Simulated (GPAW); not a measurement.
CeN:

```
Ce N
1.0
     0.00000    2.50550    2.50550
     2.50550    0.00000    2.50550
     2.50550    2.50550    0.00000
Ce N
1 1
Direct
  0.50000 0.50000 0.50000
  0.00000 0.00000 0.00000
```

The cell was built by a generator and isn't the measured one.

Base run:

| Quantity | Value |
| --- | --- |
| Program | GPAW 26.7.0 |
| Functional | LDA |
| Potentials or basis | the program's PAW data sets (release 1.2.1) made for this functional |
| Cutoff | 600 eV |
| Basis | pw |
| k mesh | 7 × 7 × 7 |
| Occupations | gaussian, width 0.05 eV |
| Spin | collinear spin, ferromagnetic start |
| Starting moments | [1.0, 0.0] μB |
| Hubbard terms | Ce f U = 8 eV |

Its results: band gap on the k mesh none (metal or under the smearing width); pressure 10.8 GPa; net moment 1.03 μB per cell.

**Question.** After a change of settings the same cell gave: band gap on the k mesh none (metal or under the smearing width); pressure -13.4 GPa; net moment 0.00 μB per cell. Which change was it?
A. start of the occupation matrix from random to atoms
B. hubbard terms from Ce f U = 8 eV to Ce f U = 4 eV; cycles with the matrix held from 10 to 13
C. hubbard terms from Ce f U = 8 eV to Ce f U = 1 eV; start of the occupation matrix from random to atoms

**Answer.** A.

Caveats: the cutoff is short for stress and forces, so pressures can be off by a GPa or more; one-centre terms of the f shell are cut off; the magnetic or orbital state may not be the lowest; spin-orbit coupling is left out, which moves the levels of the heavy elements; the occupation matrix was held by a function in the script for the first cycles and then freed (some runs); the end state hangs on it (some runs).

Run times: 6 timed runs behind this (inputs of 2 atoms) needed 13 s to 17 min of wall time each (median 46 s), on one thread of Intel Xeon 6975P-C (Granite Rapids) or Intel Xeon Platinum 8488C (Sapphire Rapids). The hosts were shared with other jobs.
